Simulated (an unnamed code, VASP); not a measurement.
## ZrO2: VASP beside the unnamed code

INCAR

```
SYSTEM = ZrO2
PREC = Accurate
ENCUT = 520
EDIFF = 1E-7
ISMEAR = -1
SIGMA = 0.02
LREAL = .FALSE.
LASPH = .TRUE.
NELM = 100
ALGO = Fast
ISIF = 2
LWAVE = .FALSE.
LCHARG = .FALSE.
GGA = PE
NBANDS = 19
```

The input KPOINTS:

```
Automatic mesh
0
G
  8 8 8
  0 0 0
```

The input POSCAR:

```
ZrO2
1.0
    0.0904221561      2.6351357429      2.6351357429
    2.6351357429      0.0904221561      2.6351357429
    2.6351357429      2.6351357429      0.0904221561
Zr O
1 2
Direct
    0.0000000000      0.0000000000      0.0000000000
    0.2487922810      0.2487922810      0.2487922810
    0.7512077190      0.7512077190      0.7512077190
```

Input for the unnamed code:

```yaml
crystal:
  lattice:
    - [0.0904221561, 2.6351357429, 2.6351357429]
    - [2.6351357429, 0.0904221561, 2.6351357429]
    - [2.6351357429, 2.6351357429, 0.0904221561]
  atoms:
    - { symbol: Zr, position: [0.0, 0.0, 0.0] }
    - { symbol: O, position: [0.248792281, 0.248792281, 0.248792281] }
    - { symbol: O, position: [0.751207719, 0.751207719, 0.751207719] }
kpoints:
  mp_grid: { grid: [8, 8, 8] }
  band_path:
    path:
      - [0.0, 0.0, 0.0]
      - [0.5, 0.0, 0.5]
      - [0.625, 0.25, 0.625]
      - [0.375, 0.375, 0.75]
      - [0.5, 0.5, 0.5]
      - [0.5, 0.25, 0.75]
    npoints: 1
hamiltonian:
  xc: pbe
scf:
  occupations: { method: fermi_dirac, width: 0.02 }
  n_extra_bands: 4
output:
  forces: true
  stress: true
  eigenvalues: true
  write_density: true
  write_potential: true
  elf: true
  volumetric_format: npy
```

Change from the starting cell: shear_111 strain +5.3%.

Alike in both runs: task single point; functional PBE; k mesh 8 × 8 × 8; occupations fermi-dirac, width 0.02 eV; no spin polarisation.

|  | VASP | unnamed code |
| --- | --- | --- |
| version | VASP 6.6.1 | unnamed code |
| potentials or method | VASP PAW PBE potentials, release 64 (Zr_sv, O) | plane waves, PAW |
| plane-wave cutoff (eV) | 520 | 420 |
| valence electrons in the cell | 24 | 24 |

|  | VASP | unnamed code | unnamed code less VASP |
| --- | --- | --- | --- |
| gap on the k mesh at the Fermi level (eV) | 3.23 | 3.23 | +0.007 |
| pressure (GPa) | -7.3 | -7.5 | -0.28 |
| largest component of the traceless stress (GPa) | 1.77 | 1.73 | -0.038 |
| rms of the force components (eV/Å) | 0.014 | 0.011 | -0.0024 |

Atom by atom the forces differ by 0.002 eV/Å (rms over components). The functional is the same, so the differences come from potentials, cutoffs and numerics.

A k mesh can miss the band edges.

How long it took:

- unnamed code: 0.81 s of wall time on 4 threads (processor not recorded), started by `dft run input.yaml --threads 4 --pin off --max-ram 3686MiB --backend cpu --events-out ev --progress --plain --runs-dir out`.

Each run was timed once on a shared host, so it is rough. A run may also have computed things that aren't shown. The unnamed code was a development build. These times show the scale of the cost.
